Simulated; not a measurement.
# LaTe (rocksalt): zero-pressure volume and bulk modulus with r²SCAN

An exercise on one series of results from a longer session: the logs are not shown, and one member is left open.

Computed with an electronic-structure code (DFT r²SCAN, scalar-relativistic, plane waves, PAW, unless a step's input says otherwise).

2 further runs of the same task are left out: 1 for a known fault of the program, 1 that didn't finish.

### Starting point

It takes space group Fm-3m (No. 225, cubic). The conventional cell has a = 6.422 Å, b = 6.422 Å, c = 6.422 Å, α = 90.00°, β = 90.00°, γ = 90.00°. La (site symmetry m-3m) is surrounded by 6 Te at 3.21 Å. Around Te (site symmetry m-3m) lie 6 La at 3.21 Å.

Coordinates:

```cif
data_structure
_symmetry_space_group_name_H-M 'P 1'
_symmetry_Int_Tables_number 1
_cell_length_a 4.5410
_cell_length_b 4.5410
_cell_length_c 4.5410
_cell_angle_alpha 60.000
_cell_angle_beta 60.000
_cell_angle_gamma 60.000
_cell_volume 66.21
loop_
_atom_site_label
_atom_site_type_symbol
_atom_site_fract_x
_atom_site_fract_y
_atom_site_fract_z
_atom_site_occupancy
La1 La 0.50000 0.50000 0.50000 1
Te1 Te 0.00000 0.00000 0.00000 1
```

At PBE, an earlier run found 1.73 GPa for this cell of 33.107 Å³/atom (6×6×6 mesh), a metal on this mesh.

The first run:

Input file input.yaml:

```yaml
crystal:
  lattice:
    - [0.0, 3.2110005518, 3.2110005518]
    - [3.2110005518, 0.0, 3.2110005518]
    - [3.2110005518, 3.2110005518, 0.0]
  atoms:
    - { symbol: La, position: [0.5, 0.5, 0.5] }
    - { symbol: Te, position: [0.0, 0.0, 0.0] }
basis:
  ecutwfc: 500
  ecutrho_ratio: 4
kpoints:
  mp_grid: { grid: [6, 6, 6] }
hamiltonian:
  xc: r2scan
scf:
  occupations: { method: gaussian, width: 0.05 }
output:
  forces: true
  stress: true
  eigenvalues: true
```

Command:

```console
> dft run input.yaml --threads 4 --pin off --max-ram 6144MiB --backend cpu --events-out ev --progress --plain --runs-dir out
```

Steps of the session up to this table: At the given cell; Stepping to 33.558 Å³/atom; Stepping to 34.211 Å³/atom; Volume × 0.98 of the new zero; Volume × 1.02 of the new zero; Volume × 0.96 of the new zero; Volume × 1.04 of the new zero.

One of the session's tables, all rows but one given; the rest of the session is left out.

It belongs to the step «Energy and pressure against volume». 

| volume (Å³/atom) | energy (meV/atom) | pressure (GPa) |
| --- | --- | --- |
| 32.842 | 10.65 | 2.59 |
| 33.526 | ? | ? |
| 34.211 | 0.00 | 0.00 |
| 34.895 | 2.39 | -1.10 |
| 35.579 | 9.24 | -2.09 |

**Question.** Estimate the row for volume (Å³/atom) = 33.526.

Worked estimate for «energy (meV/atom)». A straight line through the neighbours (32.842, 10.65) and (34.211, 0.00) gives 10.65 + (0.00 − 10.65) × (33.526 − 32.842) / (34.211 − 32.842) = 5.33; a parabola fitted to 3 rows on both sides gives 2.76.

The run gave: energy (meV/atom): 2.56; pressure (GPa): 1.22. In «energy (meV/atom)» the line misses by +2.77 and the parabola by +0.20.

Wall time of the runs with 2 atoms in the input, where recorded: PBE single point, 1 s; r2SCAN single point (7 runs), 2.5 to 2.7 s each. They ran on 4 threads of Arm Neoverse N1. The times give a sense of scale, and aren't a controlled comparison. The hosts were shared with other jobs. The program was a development build.
